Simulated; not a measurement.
# Which state of NiC comes out lowest in this cell?

The cell (8 atoms) is NiC as a test cell of our own (not relaxed).

```
CELL_PARAMETERS angstrom
4.71118 0.00000 0.00000
0.00000 4.71118 0.00000
0.00000 0.00000 2.35559
ATOMIC_POSITIONS crystal
Ni 0.00339 0.99163 0.01574
C 0.24656 0.24687 0.52499
Ni 0.99822 0.49977 0.03489
C 0.24656 0.75413 0.48970
Ni 0.50897 0.99512 0.03649
C 0.75642 0.25815 0.51033
Ni 0.50113 0.50061 0.02266
C 0.74401 0.75334 0.52543
```

Site labels below count the atoms in this order, from 1.

Computed with a development build ahead of 0.2.0, DFT, PBE, PAW (an earlier, harder data set), plane waves, scalar-relativistic.

```json
{"Plane-wave cutoff": "920 eV", "k-point mesh": "1×1×1 (Γ-centred)", "Occupations": "Fermi–Dirac smearing, 0.1 eV"}
```

The total moment includes the space between the atomic spheres.

One k-point is far from converged for this cell: the case tests the SCF and predicts nothing for the material.

Orders that need a larger cell or non-collinear spins weren't tried. Sign patterns typed on Ni1 Ni3 Ni5 Ni7: +---; other orders that fit weren't typed. No run without spin polarisation was made.

Question: The cell was converged 6 times from various starts and settings. Describe the lowest state found.

Answer: Ferromagnetic, site moments Ni1 0.17, C2 0.62, Ni3 0.19, C4 0.61, Ni5 0.21, C6 0.60, Ni7 0.21, C8 0.63 μB, total 3.95 μB per cell.

Time and hardware: 3 timed runs behind this (PBE single point; inputs of 8 atoms) took 4.1 to 16 s of wall time each, on 2 threads (processor not recorded).
